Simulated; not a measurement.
## Energy ranking of BeAlS3 structures

Computed with an electronic-structure code, DFT PBE, scalar-relativistic, plane waves, PAW. All cells share a 420 eV cutoff and Γ-centred k meshes spaced at most about 0.3 Å⁻¹ (about 0.25 or finer for metals, 2π included). No spin polarisation.

The zero of energy is the elements' standard structures at the same level; no fitted shifts are applied.

These are static total energies at zero pressure. Larger cells and other orderings weren't all tried, so the list isn't exhaustive. Weakly bound directions are ill-defined at this level, which has no dispersion term (P4mm, P4/mmm), and this can change margins and order among such cells. In P4mm, R-3m, Cmmm, P4/mmm, Pm-3m and others an odd number of electrons in the primitive cell allows no gap without spin; a larger cell or a magnetic state could open one. The reference form of S is held partly by dispersion forces, which this level lacks.

Invented guesses were relaxed alike, and ends that match in structure were merged. ΔE counts from the first row. Coordination counts S atoms around Al and Be (those within 1.25 times the shortest such distance or 1.15 times the sum of covalent radii; a plus sign parts nearer from farther groups; the shortest distance is added where it is long for a bond). The ends were matched against large subsets of the Crystallography Open Database and the Materials Project, so a missing match doesn't prove that a structure is unreported.

```tsv
#	reached from	type and space group	atoms	Å³/atom	coordination	ΔE (meV/atom)	gap on mesh (eV)	in databases
1	BaTiO3 type (P4mm)	P4mm (No. 99)	5	24.4	Be 4, Al 1+4	0	0.00	no match
2	FeBiO3 type (R-3m)	R-3m (No. 166)	5	16.5	Be 6, Al 6+6 from 2.8 Å	378	0.00	no match
3	NaIO3 type (Cmmm)	Cmmm (No. 65)	5	19.2	Be 2, Al 6	404	0.00	no match
4	random cell	P4/mmm (No. 123)	5	23.4	Be 4, Al 4 from 2.8 Å	444	0.00	no match
5	Mn3SnN type (Pm-3m)	cubic perovskite, Pm-3m (No. 221)	5	16.2	Be 6, Al 12 from 3.1 Å	477	0.00	no match
6	random cell	P6/mmm (No. 191)	5	20.7	Be 6 from 2.5 Å, Al 12 from 3.4 Å	907	0.00	no match
7	random cell	P6/mmm (No. 191)	5	22.2	Be 12 from 3.5 Å, Al 6	978	0.00	no match
```

The lowest: Space group P4mm (No. 99), tetragonal, a = 4.317 Å, c = 6.559 Å. Around Be lie 4 S at 2.20 Å; Al is surrounded by 1 S at 2.17 Å and 4 S at 2.42 Å; S on a site of symmetry 4mm has 1 Al at 2.17 Å; around S on a site of symmetry 2mm lie 2 Be at 2.20 Å and 2 Al at 2.42 Å. Its energy over the elements is −0.24 eV/atom. Whether it is stable depends on the other phases of the system, which aren't compared here. An observed structure of this formula, if there is one, may be missing.

```cif
data_structure
_symmetry_space_group_name_H-M 'P 1'
_symmetry_Int_Tables_number 1
_cell_length_a 4.3173
_cell_length_b 4.3173
_cell_length_c 6.5587
_cell_angle_alpha 90.000
_cell_angle_beta 90.000
_cell_angle_gamma 90.000
_cell_volume 122.25
loop_
_atom_site_label
_atom_site_type_symbol
_atom_site_fract_x
_atom_site_fract_y
_atom_site_fract_z
_atom_site_occupancy
Be1 Be 0.00000 0.00000 0.68890 1
Al1 Al 0.50000 0.50000 0.45848 1
S1 S 0.50000 0.50000 0.12772 1
S2 S 0.50000 0.00000 0.62645 1
S3 S 0.00000 0.50000 0.62645 1
```

The second: Space group R-3m (No. 166), trigonal, a = 5.635 Å, c = 9.028 Å. Be is surrounded by 6 S at 2.22 Å; Al is surrounded by 6 S at 2.82 Å and 6 S at 3.42 Å; S is surrounded by 2 Be at 2.22 Å, 2 Al at 2.82 Å and 4 S at 2.82 Å. Counting S atoms around Al and Be, the first has Be 4, Al 1+4 and the second has Be 6, Al 6+6 from 2.8 Å. Cells relaxed within their symmetry can be saddle points.

```cif
data_structure
_symmetry_space_group_name_H-M 'R-3m:H'
_symmetry_Int_Tables_number 166
_cell_length_a 5.6346
_cell_length_b 5.6346
_cell_length_c 9.0283
_cell_angle_alpha 90.000
_cell_angle_beta 90.000
_cell_angle_gamma 120.000
_cell_volume 248.23
loop_
_atom_site_label
_atom_site_type_symbol
_atom_site_symmetry_multiplicity
_atom_site_Wyckoff_symbol
_atom_site_fract_x
_atom_site_fract_y
_atom_site_fract_z
_atom_site_occupancy
Be1 Be 3 b 0.33333 0.66667 0.16667 1
Al1 Al 3 a 0.00000 0.00000 0.00000 1
S1 S 9 e 0.00000 0.50000 0.00000 1
```

Some types were kept out of the candidates beforehand, so the set may lack a known form.
